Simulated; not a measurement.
The calculation used DFT PBE, scalar-relativistic, plane waves, PAW. All cells share a 420 eV cutoff and Γ-centred k meshes spaced at most about 0.3 Å⁻¹ (about 0.25 or finer for metals, 2π included). No spin polarisation.

These are static total energies at zero pressure.

Two forms of Ir₃O were relaxed alike.

A.

```
Ir O
1.0
     4.38018    0.00000    0.00000
    -2.19009    3.79335    0.00000
     0.00000    0.00000    3.72984
Ir O
3 1
Direct
  0.00000 0.00000 0.50000
  0.33333 0.66667 0.00000
  0.66667 0.33333 0.00000
  0.00000 0.00000 0.00000
```

B.

```
Ir O
1.0
    -2.47427    2.47427    2.47427
     2.47427   -2.47427    2.47427
     2.47427    2.47427   -2.47427
Ir O
3 1
Direct
  0.00000 0.50000 0.50000
  0.50000 0.00000 0.50000
  0.50000 0.50000 0.00000
  0.00000 0.00000 0.00000
```

Question: Which form is favoured at zero pressure, and by what margin per atom?

Answer: B is lower, by 79 meV/atom. A has space group P6/mmm (No. 191), 15.5 Å³/atom and no gap on its mesh; B has space group Im-3m (No. 229), 15.1 Å³/atom and no gap. Counting Ir atoms around O (those within 1.25 times the shortest such distance or 1.15 times the sum of covalent radii; the shortest distance is added where it is long for a bond), A has O 2 and B has O 6 from 2.5 Å. Even the lower one lies +1.21 eV/atom against the reference forms of the elements (uncorrected), so neither is stable at this level. In A, Ir on a site of symmetry 6/mmm is surrounded by 2 O at 1.86 Å; around Ir on a site of symmetry -6m2 lie 3 O at 2.53 Å and 3 Ir at 2.53 Å; O has 2 Ir at 1.86 Å and 6 Ir at 2.53 Å. In B, around Ir lie 2 O at 2.47 Å and 4 Ir at 2.47 Å; around O lie 6 Ir at 2.47 Å. Both come from invented guesses. The lowest form computed isn't among them: it has space group P-6m2 (No. 187), 12.9 Å³/atom and lies 0.86 eV/atom below the best shown.

These runs have no spin–orbit coupling, which can matter for Ir. In P6/mmm, Im-3m an odd number of electrons in the primitive cell allows no gap without spin; a larger cell or a magnetic state could open one. Cells relaxed within their symmetry can be saddle points. Some structure types and database cells were kept out of the candidates from the start, so a known form may be missing.

B is favoured by 79 meV/atom, but this is a ranking of two poor structures. In A, oxygen links iridium into straight Ir–O–Ir chains with short 1.86 Å bonds, while the chain iridium has no close metal neighbours. B gives up those strong, polar bonds: its 2.47 Å Ir–O contacts are too long for normal bonds, but every iridium has close iridium neighbours. This suggests that metal–metal d bonding, the main source of cohesion in iridium, outweighs the loss of Ir–O bonding, although the total energies don't separate the two terms.

Both frameworks are open, and their Ir–Ir contacts are shorter than in the close-packed metal, so a few compressed bonds replace many relaxed ones. That probably explains much of the large energy cost relative to the elements. The denser P-6m2 form recovers much of this energy, yet it too remains above the elements. This fits the known chemistry of iridium, whose familiar solid oxide is the dioxide rather than a metal-rich suboxide.
